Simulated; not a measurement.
Theory: DFT PBE, scalar-relativistic, plane waves, PAW. Settings: cutoff 420 eV, Γ-centred meshes spaced at most about 0.3 Å⁻¹, and about 0.25 Å⁻¹ or finer for metals (2π included), Gaussian smearing. No spin polarisation.

Temperature and zero-point effects are left out.

Two forms of MgZn₃Te₄ were relaxed alike.

A.

```
Mg Zn Te
1.0
     4.42348    0.00000    0.00000
     0.00000    4.42348    0.00000
     0.00000    0.00000   12.56381
Mg Zn Te
1 3 4
Direct
  0.50000 0.50000 0.00000
  0.00000 0.00000 0.74242
  0.50000 0.50000 0.50000
  0.00000 0.00000 0.25758
  0.50000 0.00000 0.37888
  0.00000 0.50000 0.13616
  0.50000 0.00000 0.86384
  0.00000 0.50000 0.62112
```

B.

```
Mg Zn Te
1.0
    -2.91207    2.91207    5.84734
     2.91207   -2.91207    5.84734
     2.91207    2.91207   -5.84734
Mg Zn Te
1 3 4
Direct
  0.50000 0.50000 0.00000
  0.75000 0.25000 0.50000
  0.25000 0.75000 0.50000
  0.00000 0.00000 0.00000
  0.50000 0.00000 0.50000
  0.00000 0.50000 0.50000
  0.24430 0.24430 0.00000
  0.75570 0.75570 0.00000
```

Question: Which form is favoured at zero pressure, and by what margin per atom?

Answer: A is lower, by 250 meV/atom. A has Mg and Zn ordered on zinc blende sites, space group P-4m2 (No. 115), 30.7 Å³/atom and a gap of 1.28 eV on its mesh; B has Mg and Zn ordered on rock salt sites, space group I4/mmm (No. 139), 24.8 Å³/atom and no gap. Counting Te atoms around Mg and Zn (those within 1.25 times the shortest such distance or 1.15 times the sum of covalent radii, 1.27 where that leaves under three), A has Mg 4, Zn 4 and B has Mg 6, Zn 6. The lower one is the more open, so pressure narrows the difference. Both come from invented guesses. Shaken at random and relaxed again, A came back. Checks on A: phonons real on a 2×2×1 q mesh, imaginary between its points (to 13i cm⁻¹, which can come from the interpolation).

These runs have no spin–orbit coupling, which can matter for Te. Kohn–Sham gaps at this level usually fall short of measured ones. The missing spin–orbit coupling can work the other way here. Cells without such a test can be saddle points.
